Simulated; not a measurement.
The system is PtRh.

```
Rh Pt
1.0
     0.00000    2.58333    2.58333
     2.58333    0.00000    2.58333
     2.58333    2.58333    0.00000
Rh Pt
1 1
Direct
  0.50000 0.50000 0.50000
  0.00000 0.00000 0.00000
```

The cell was built by a generator and needn't be a form met in nature.

| Property | Result |
| --- | --- |
| Program | unnamed code |
| Task | relaxation of cell and atoms |
| Functional | BLYP |
| Potentials or basis | built-in PAW |
| Cutoff | 420 eV (not typed: the program's choice for these potentials) |
| k mesh | 9 × 9 × 9 |
| Occupations | fermi-dirac, width 0.05 eV |
| Spin | no spin polarisation |

At the start: volume 17.24 Å³/atom.

How do energy, volume and symmetry change on relaxing?

It ends after 6 steps and the volume is 18.26 Å³/atom (+5.9 %); space group Fm-3m (No. 225, to 0.05 Å).

Step by step:
```csv
step,energy change (eV),largest force (eV/Å),volume (Å³)
1,0.0000,0.0000,34.48
2,-0.0272,0.0000,38.19
3,-0.0600,0.0000,36.73
4,-0.0606,0.0000,36.50
5,-0.0606,0.0000,36.52
6,-0.0613,0.0000,36.52
```

Final structure:
```
Rh Pt
1.0
     0.00000    2.63329    2.63329
     2.63329    0.00000    2.63329
     2.63329    2.63329    0.00000
Rh Pt
1 1
Direct
  0.50000 0.50000 0.50000
  0.00000 0.00000 0.00000
```

Caveat: the plane-wave basis is chosen anew once the cell has moved, so the energies of steps on either side of that aren't comparable; the PAW data sets come from PBE, with cores solved anew for the run's functional, which leaves a small shift of forces and pressure.

The BLYP cell relaxation behind this (2 atoms in its input) took 4.2 s on 2 threads of Intel Xeon Platinum 8488C (Sapphire Rapids), with a peak memory of 0.39 GiB. Launch command: `dft run input.yaml --threads 2 --pin off --max-ram 5632MiB --backend cpu --events-out ev --progress --plain --runs-dir out`. The host was shared with other jobs. The program was a development build.
